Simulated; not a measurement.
Relaxed sheet of LuAs:

```yaml
crystal:
  lattice:
    - [3.85549, 0.00000, 0.00000]
    - [0.00000, 3.85549, 0.00000]
    - [0.00000, 0.00000, 28.00000]
  periodic: [true, true, false]
  atoms:
    - { symbol: Lu, position: [0.00000, 0.00000, 0.49999] }
    - { symbol: As, position: [0.50000, 0.50000, 0.50001] }
```

Method: DFT PBE+D3(BJ), scalar-relativistic, plane waves, PAW. Plane waves to 420 eV, a k mesh through Γ of 12×12×1 on the computed 2-atom cell and Gaussian smearing (0.10 eV); no spin polarisation. No periodic images along c.

Atoms relax at each strain; gaps are the least on the k mesh and, where one was run, the band path; stress is positive in compression; a small gap beside an unstrained semimetal counts as not resolved, since a crossing can lie between the k points. Unstrained, the gap is none (metal or semimetal) and the thickness 0.001 Å.

Problem. How does it respond to biaxial strain?

Solution. 
```json
{"strain (%)": "-4", "ΔE (meV/cell)": "171.8", "σxx (N/m)": "5.13", "σyy (N/m)": "5.13", "gap": "none (metal or semimetal)", "thickness (Å)": "0.001"}
{"strain (%)": "-2", "ΔE (meV/cell)": "40.5", "σxx (N/m)": "2.28", "σyy (N/m)": "2.28", "gap": "none (metal or semimetal)", "thickness (Å)": "0.001"}
{"strain (%)": "+2", "ΔE (meV/cell)": "36.7", "σxx (N/m)": "-1.88", "σyy (N/m)": "-1.88", "gap": "none (metal or semimetal)", "thickness (Å)": "0.001"}
{"strain (%)": "+4", "ΔE (meV/cell)": "137.9", "σxx (N/m)": "-3.34", "σyy (N/m)": "-3.34", "gap": "not resolved", "thickness (Å)": "0.001"}
{"strain (%)": "+7", "ΔE (meV/cell)": "385.2", "σxx (N/m)": "-4.99", "σyy (N/m)": "-4.99", "gap": "not resolved", "thickness (Å)": "0.001"}
```

Spin-orbit coupling is left out, which matters for the bands of heavy elements. The sheet is a generated trial structure of the square type, which may not exist. A slab's gap narrower than the smearing isn't settled. Gaps are read on the k points sampled, so a band crossing between them can be missed.

The stresses at ±2 % give slopes of 104 (xx) and 104 N/m (yy), which are C11 + C12 and C22 + C12 of the sheet. The energy agrees: (ΔE₊ + ΔE₋)/(ε²·A) with A = 14.86 Å² is 208 N/m, against their sum of 208 N/m. Compression by 2 % costs more than stretching (40 against 37 meV), the usual anharmonicity of bonds.

Wall-clock times with 2 atoms in the input, where recorded: PBE+D3(BJ) cell relaxation, 35 s; PBE+D3(BJ) relaxation (5 runs), 34 to 41 s each. They ran on 2 threads of Arm Neoverse V2. Launch command: `dft run input.yaml --threads 2 --pin off --max-ram 5632MiB --backend cpu --events-out ev --progress --plain --runs-dir out`. This isn't a like-for-like benchmark. The hosts were shared, so the times are rough. The program was a development build.
